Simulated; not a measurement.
All numbers below come from an electronic-structure code, DFT PBE, scalar-relativistic, plane waves, PAW. Settings: cutoff 420 eV, Γ-centred meshes spaced at most about 0.3 Å⁻¹ (2π included), Gaussian smearing. No spin polarisation in the final relaxations.

The zero of energy is the elements' standard structures at the same level (O₂ as a molecule); no fitted shifts are applied.

A relaxed structure of As2O5 has 12.19 Å³/atom, −0.933 eV/atom against the elements, a gap of 1.39 eV on its mesh:

```
As O
1.0
     4.42095   -2.26050    0.00000
     4.42095    2.26050    0.00000
    -1.72992    0.00000    4.26831
As O
2 5
Direct
  0.69370 0.71243 0.20612
  0.28757 0.30630 0.79388
  0.55986 0.07972 0.48219
  0.92028 0.44014 0.51781
  0.36857 0.94706 0.87825
  0.05294 0.63143 0.12175
  0.61776 0.38224 0.00000
```

**Question.** Sb takes the place of As on the same sites, and the cell is relaxed. What changes?

**Answer.** Sb2O5 has a = 9.494 Å, b = 4.894 Å, c = 4.951 Å, β = 110.3°: 15.41 Å³/atom, −1.088 eV/atom against the elements, a gap of 1.10 eV on its mesh. The volume per atom changes by +26.4 % and the formation energy by -0.155 eV/atom (from unrounded values). The gap narrows by 0.29 eV. Covalent radii: As 1.19 Å, Sb 1.39 Å; electronegativities 2.18 and 2.05. The cell follows the size of the atom. Sb is surrounded by 5 O at 1.93–2.01 Å; O on a site of symmetry 1 has 2 Sb at 1.93–1.99 Å; O on a second site of symmetry 1 has 2 Sb at 1.93–2.01 Å; O on a site of symmetry 2 is surrounded by 2 Sb at 1.94 Å.

```xyz
7
Lattice="4.7468 -2.4470 0.0000 4.7468 2.4470 0.0000 -1.7210 0.0000 4.6419" Properties=species:S:1:pos:R:3 pbc="T T T"
Sb    1.4862    0.0323    3.6866
Sb    6.2864    0.0323    0.9553
O     5.6043   -1.0570    2.4741
O     2.1683   -1.0570    2.1678
O     3.0687    1.3785    0.5369
O     4.7039    1.3785    4.1050
O     4.7468   -0.6738    0.0000
```

The two cells were relaxed from separate starts that ended on the same group and sites; neither need be the stable form of its compound. These runs have no spin–orbit coupling, which can matter for Sb. Kohn–Sham gaps at this level usually fall short of measured ones. The missing spin–orbit coupling can work the other way here. The reference form of As is held partly by dispersion forces, which this level lacks.

Timing: of two of the runs behind this (PBE cell relaxation; inputs of 7 atoms), the shorter took 90 s of wall time and the longer 4 min, on one thread of Arm Neoverse V1 or Arm Neoverse V2. Launch command: `dft run input.yaml --threads 1 --pin off --max-ram 2560MiB --backend cpu --events-out ev --progress --plain --runs-dir out`. The hosts were shared, and the program was a development build.
